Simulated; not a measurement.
Computed with DFT PBE, scalar-relativistic, plane waves, PAW. Settings: cutoff 420 eV, Γ-centred meshes spaced at most about 0.3 Å⁻¹, and about 0.25 Å⁻¹ or finer for metals (2π included), Gaussian smearing. Spin is collinear in cells that carry moments; the others ran without spin or lost their moments.

Each guess is relaxed in cell and atoms at zero pressure, on a coarse mesh first where it starts far from rest and then on a converged one. The steps can't lower the symmetry of the start, but it can rise. Energies are static (0 K, no zero-point motion).

Two unrelaxed guesses for Lu3Sc2O:

A.

```cif
data_structure
_symmetry_space_group_name_H-M 'I4/mmm'
_symmetry_Int_Tables_number 139
_cell_length_a 6.1327
_cell_length_b 6.1327
_cell_length_c 7.4547
_cell_angle_alpha 90.000
_cell_angle_beta 90.000
_cell_angle_gamma 90.000
_cell_volume 280.37
loop_
_atom_site_label
_atom_site_type_symbol
_atom_site_symmetry_multiplicity
_atom_site_Wyckoff_symbol
_atom_site_fract_x
_atom_site_fract_y
_atom_site_fract_z
_atom_site_occupancy
Lu1 Lu 4 c 0.00000 0.50000 0.00000 1
Lu2 Lu 2 a 0.00000 0.00000 0.00000 1
Sc1 Sc 4 e 0.00000 0.00000 0.70378 1
O1 O 2 b 0.00000 0.00000 0.50000 1
```

B.

```cif
data_structure
_symmetry_space_group_name_H-M 'P6/mmm'
_symmetry_Int_Tables_number 191
_cell_length_a 4.2658
_cell_length_b 4.2658
_cell_length_c 7.3413
_cell_angle_alpha 90.000
_cell_angle_beta 90.000
_cell_angle_gamma 120.000
_cell_volume 115.69
loop_
_atom_site_label
_atom_site_type_symbol
_atom_site_symmetry_multiplicity
_atom_site_Wyckoff_symbol
_atom_site_fract_x
_atom_site_fract_y
_atom_site_fract_z
_atom_site_occupancy
Lu1 Lu 2 c 0.33333 0.66667 0.00000 1
Lu2 Lu 1 b 0.00000 0.00000 0.50000 1
Sc1 Sc 2 e 0.00000 0.00000 0.77872 1
O1 O 1 a 0.00000 0.00000 0.00000 1
```

Question: Which guess leads to the lower structure, and by how much?

Answer: A ends lower, by 0.62 eV/atom. A: I4/mmm at 23.4 Å³/atom → I4/mmm at 25.2 Å³/atom; B: P6/mmm at 19.3 Å³/atom → P6/mmm at 35.5 Å³/atom. Counting Lu or Sc atoms around O (for each partner element, those within 1.25 times its shortest distance or 1.15 times the sum of covalent radii, where it is the nearest in units of that sum or under 1.3; a plus sign parts groups by distance over the sum of covalent radii), the end of A has O 2+4 and the end of B has O 2+6. End of A. Conventional cell: a = 5.573 Å, c = 9.751 Å. Around Lu on a site of symmetry mmm lie 2 Lu at 2.79 Å, 2 O at 2.79 Å, 4 Sc at 3.44 Å and 4 Lu at 3.94 Å; Sc is surrounded by 1 O at 2.01 Å, 1 Lu at 2.87 Å and 4 Lu at 3.44 Å; around O lie 2 Sc at 2.01 Å and 4 Lu at 2.79 Å; 1 more site not described. End of B. Conventional cell: a = 4.776 Å, c = 10.767 Å. Lu on a site of symmetry -6m2 has 3 O at 2.76 Å, 3 Lu at 2.76 Å and 6 Sc at 3.38 Å; Sc has 1 O at 1.95 Å and 7 Lu at 3.38–3.43 Å; O is surrounded by 2 Sc at 1.95 Å and 6 Lu at 2.76 Å; 1 more site not described.

Ends held by symmetry can be saddle points. Neither end is the lowest form computed: that has space group P4/mmm (No. 123) and lies 0.34 eV/atom below the better end. A magnetic state wasn't ruled out in cells without spin, among them I4/mmm. Another magnetic order may lie lower. Some candidate types were left out of the draw beforehand, so a known form may be missing.
